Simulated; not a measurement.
## Errors in the atomisation enthalpy at 298 K

10 molecules with two or more fluorines; the atomisation enthalpy at 298 K in kJ/mol, computed less measured. Shapes, held fixed at every level: PBE0-D4/def2-TZVP. Flexible molecules stand in one conformer, not always the lowest. Thermal terms are harmonic and unscaled (PBE0-D4/def2-TZVP); the spin-orbit lowering of the free atoms is taken from their spectra. Programs: an electronic-structure code. Measured values: Active Thermochemical Tables, CRC Handbook of Chemistry and Physics, NIST-JANAF tables.

Levels: A = SPW92/def2-TZVPP; B = r2SCAN-D4/def2-TZVPP; C = r2SCAN0-D4/def2-TZVPP; D = wB97X-V/def2-TZVPP.

```json
{"molecule": "BBrF2 (SMILES FB(F)Br)", "from tabulated heats": "1661", "A": "+297", "B": "+23", "C": "-27", "D": "-8"}
{"molecule": "CHF3 (trifluoromethane)", "from tabulated heats": "1869", "A": "+420", "B": "+11", "C": "-57", "D": "+4"}
{"molecule": "SiH2F2 (SMILES F[SiH2]F)", "from tabulated heats": "1836", "A": "+198", "B": "-32", "C": "-69", "D": "-23"}
{"molecule": "SF4 (sulfur tetrafluoride)", "from tabulated heats": "1358", "A": "+506", "B": "+38", "C": "-77", "D": "+10"}
{"molecule": "SiF4 (silicon tetrafluoride)", "from tabulated heats": "2382", "A": "+330", "B": "-26", "C": "-98", "D": "-36"}
{"molecule": "C2ClF3 (chlorotrifluoroethylene)", "from tabulated heats": "2299", "A": "+617", "B": "+39", "C": "-66", "D": "+12"}
{"molecule": "C2Br2F4 (1,2-dibromotetrafluoroethane)", "from tabulated heats": "2764", "A": "+783", "B": "+65", "C": "-66", "D": "+29"}
{"molecule": "C2ClF5 (chloropentafluoroethane)", "from tabulated heats": "3071", "A": "+822", "B": "+57", "C": "-77", "D": "+34"}
{"molecule": "C2H3F3O (2,2,2-trifluoroethanol)", "from tabulated heats": "3463", "A": "+719", "B": "+15", "C": "-90", "D": "+6"}
{"molecule": "C3H3F3 (3,3,3-trifluoropropene)", "from tabulated heats": "3657", "A": "+717", "B": "+33", "C": "-64", "D": "+15"}
```

Q: Which level does best on this set, which worst, and which err to one side?

A: 
```csv
level,kind,mean error,mean absolute error,worst case
SPW92/def2-TZVPP,LDA,+540.9,540.9,C2ClF5
r2SCAN-D4/def2-TZVPP,meta-GGA,+22.3,33.9,C2Br2F4
r2SCAN0-D4/def2-TZVPP,global hybrid,-69.1,69.1,SiF4
wB97X-V/def2-TZVPP,range-separated hybrid,+4.3,17.7,SiF4
```

On this set wB97X-V/def2-TZVPP has the smallest mean absolute error and SPW92/def2-TZVPP the largest. SPW92/def2-TZVPP is too high in 10 of 10; r2SCAN-D4/def2-TZVPP is too high in 8 of 10; r2SCAN0-D4/def2-TZVPP is too low in 10 of 10; wB97X-V/def2-TZVPP is too high in 7 of 10. The heats of C2ClF3, C2ClF5, C2H3F3O, C3H3F3 come from older tables and can be uncertain by 10 kJ/mol or more. The molecules' own spin-orbit binding is left out, so errors for heavy halides read too negative. The tabulated values of BBrF2, SiH2F2, SF4, SiF4, C2Br2F4 are in doubt (older tables, estimates, or at odds with other calculations) and kept here. Over the 5 molecules whose values aren't doubted the mean absolute errors are A 659.0; B 31.0; C 70.8; D 14.2. Relativity is left out for Br. The set is small.

Run times: 50 timed runs behind this (inputs of 4 to 9 atoms) took 0.3 s to 2.3 min of wall time each (median 3.1 s), on 1 to 4 threads of various AMD EPYC, Arm Neoverse and Intel Xeon processors (where recorded), plus one NVIDIA H100 GPU for 6 of the runs. Of these: r2SCAN0-D4/def2-TZVPP single point (10 runs), 1.1 to 9 s each on 2 to 4 threads, plus one NVIDIA H100 GPU for one of the runs; r2SCAN-D4/def2-TZVPP single point (10 runs), 1.1 to 8.5 s each on 2 to 4 threads, plus one NVIDIA H100 GPU for one of the runs; wB97X-V/def2-TZVPP single point (10 runs), 1.4 to 12 s each on 2 to 4 threads, plus one NVIDIA H100 GPU for one of the runs; PBE0-D4/def2-TZVP vibrational analysis (9 runs), 4.1 s to 2 min each on 2 to 4 threads, plus one NVIDIA H100 GPU for 2 of the runs. This isn't a like-for-like benchmark. Some hosts and some GPUs were shared, and the program was a development build.
